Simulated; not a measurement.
Write the native input for the program that does the following.

```yaml
Task: single point
Functional: PBE
Potentials_or_basis: all-electron LAPW, scalar-relativistic
Cutoff: 240 eV (chosen from the basis error)
Basis_error_allowed: 0.001 eV/atom
k_mesh: 8 × 8 × 7
Occupations: fermi-dirac, width 0.05 eV
Spin: no spin polarisation
```

Crystal: TePt.

```
Pt Te
1.0
     3.95488    0.00000    0.00000
    -1.97744    3.42502    0.00000
     0.00000    0.00000    3.85976
Pt Te
1 1
Direct
  0.00851 0.00330 0.98629
  0.65133 0.32939 0.50546
```

The cell comes from a database or a generator and needn't be the stable form of this composition.

The cell isn't the ideal one: atoms moved at random, drawn with an rms of 0.05 Å.

One way to write it, as run:

input.yaml

```yaml
crystal:
  lattice:
    - [3.95487585, 0.0, 0.0]
    - [-1.97743793, 3.42502296, 0.0]
    - [0.0, 0.0, 3.85976289]
  atoms:
    - { symbol: Pt, position: [0.008509, 0.0033, -0.013705] }
    - { symbol: Te, position: [0.651325, 0.329391, 0.505459] }
kpoints:
  mp_grid: { grid: [8, 8, 7] }
scf:
  occupations: { method: fermi_dirac, width: 0.05 }
hamiltonian:
  xc: pbe
  pseudopotentials: { kind: all_electron, lapw: { basis_error: 0.001 } }
output:
  forces: true
  stress: true
  eigenvalues: true
  populations: true
```

Potentials or basis: all-electron LAPW, scalar-relativistic.

The run is started by

```console
$ dft run input.yaml --threads 1 --pin off --max-ram 3072MiB --backend cpu --events-out ev --progress --plain --runs-dir out
```

Results of the run:

- Pressure: -11.3 GPa
- Largest force: 0.168 eV/Å
- Band gap on the k mesh: none (metal or under the smearing width)

It took 2.5 min on 1 thread of Arm Neoverse V1 (shared host), peak memory 0.8 GiB.
